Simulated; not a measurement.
Computed with DFT PBE, scalar-relativistic, plane waves, PAW. All cells share a 420 eV cutoff and Γ-centred k meshes spaced at most about 0.3 Å⁻¹ (about 0.25 or finer for metals, 2π included). No spin polarisation.

These are static total energies at zero pressure.

Two relaxed structures of Ba₃Cd:

A.

Space group Pm-3n (No. 223). a = 7.243 Å, b = 7.243 Å, c = 7.243 Å, α = 90.00°, β = 90.00°, γ = 90.00°
| atom | site | symmetry | x | y | z |
| --- | --- | --- | --- | --- | --- |
| Ba | 6c | -4m.2 | 0.0000 | 0.5000 | 0.2500 |
| Cd | 2a | m-3. | 0.0000 | 0.0000 | 0.0000 |

B.

Space group Pm-3m (No. 221). a = 5.745 Å, b = 5.745 Å, c = 5.745 Å, α = 90.00°, β = 90.00°, γ = 90.00°
```json
{"atom": "Ba", "site": "3c", "symmetry": "4/mm.m", "x": "0.0000", "y": "0.5000", "z": "0.5000"}
{"atom": "Cd", "site": "1a", "symmetry": "m-3m", "x": "0.0000", "y": "0.0000", "z": "0.0000"}
```

Problem. Which is lower in energy, and by how much?

Solution. B is lower, by 29 meV/atom. A has the A15 type, space group Pm-3n (No. 223), 47.5 Å³/atom and no gap on its mesh; B has the Cu3Au (L1_2) type, space group Pm-3m (No. 221), 47.4 Å³/atom and no gap. Counting all near atoms (those within 1.25 times the shortest distance at each site; a plus sign parts nearer from farther groups), A has Ba 2+12, Cd 12 and B has Ba 12, Cd 12. In A, Ba is surrounded by 2 Ba at 3.62 Å, 4 Cd at 4.05 Å and 8 Ba at 4.44 Å; Cd has 12 Ba at 4.05 Å. In B, Ba is surrounded by 4 Cd at 4.06 Å and 8 Ba at 4.06 Å; around Cd lie 12 Ba at 4.06 Å. Both come from invented guesses.

The k mesh leaves some 4 meV/atom of noise in the energy of each metallic cell. Cells relaxed within their symmetry can be saddle points.
